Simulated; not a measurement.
What DFT gives for NaPdS2

```
CELL_PARAMETERS angstrom
6.70162 0.00000 0.00000
0.00000 8.02738 0.00000
-1.69325 0.00000 6.21930
ATOMIC_POSITIONS crystal
Pd 0.21760 0.63110 0.00870
Pd 0.78240 0.13110 0.49130
Pd 0.78240 0.36890 0.99130
Pd 0.21760 0.86890 0.50870
S 0.41570 0.83140 0.25060
S 0.58430 0.33140 0.24940
S 0.58430 0.16860 0.74940
S 0.41570 0.66860 0.75060
Na 0.27500 0.36600 0.48800
Na 0.72500 0.86600 0.01200
Na 0.72500 0.63400 0.51200
Na 0.27500 0.13400 0.98800
S 0.97950 0.57640 0.21220
S 0.02050 0.07640 0.28780
S 0.02050 0.42360 0.78780
S 0.97950 0.92360 0.71220
```

The numbers come from plane-wave PAW DFT: r2SCAN, no spin polarisation, 500 eV, 5×4×5 Γ-centred k points, fermi-dirac occupations (width 0.0159 eV). Nothing was relaxed.

**Formation energy.** -0.56 eV an atom against the elements' usual phases (free molecules for gases, crystals otherwise, with no correction for O₂ or N₂), so it is bound against them; other compounds may still compete. Relaxing would lower it.
**Electronic structure.** It is a metal on this mesh, though the bands barely overlap, with about 19 states/eV a cell as the mean within 0.25 eV of the Fermi level, mostly S p (66 %) and Pd d (31 %).
**Stress.** The pressure is -3.3 GPa (compression positive), so with the atoms held at these fractions the cell would first shrink. The principal stresses -4.9, -2.5, -2.5 GPa differ, so its shape would change too.
**Forces.** The largest is on S5 (and as large on other atoms): 0.73 eV/Å, components (-0.66, -0.27, 0.14). It makes 62° with the line to a nearest neighbour, Pd1 at 2.39 Å.
**Charges.** Bader charges in e: Na +0.86, Pd +0.46, S -0.70 to -0.62. In the mean Na gives up most and S takes most.

Origin: a known structure type with other elements, at an estimated volume, so it need not be a known compound. Caveats: many states at the Fermi level without spin polarisation, so a magnetic state may lie lower.

Cost: the run behind this (16 atoms in its input) took 3.5 min of wall time on one thread (processor not recorded). The program was a development build.
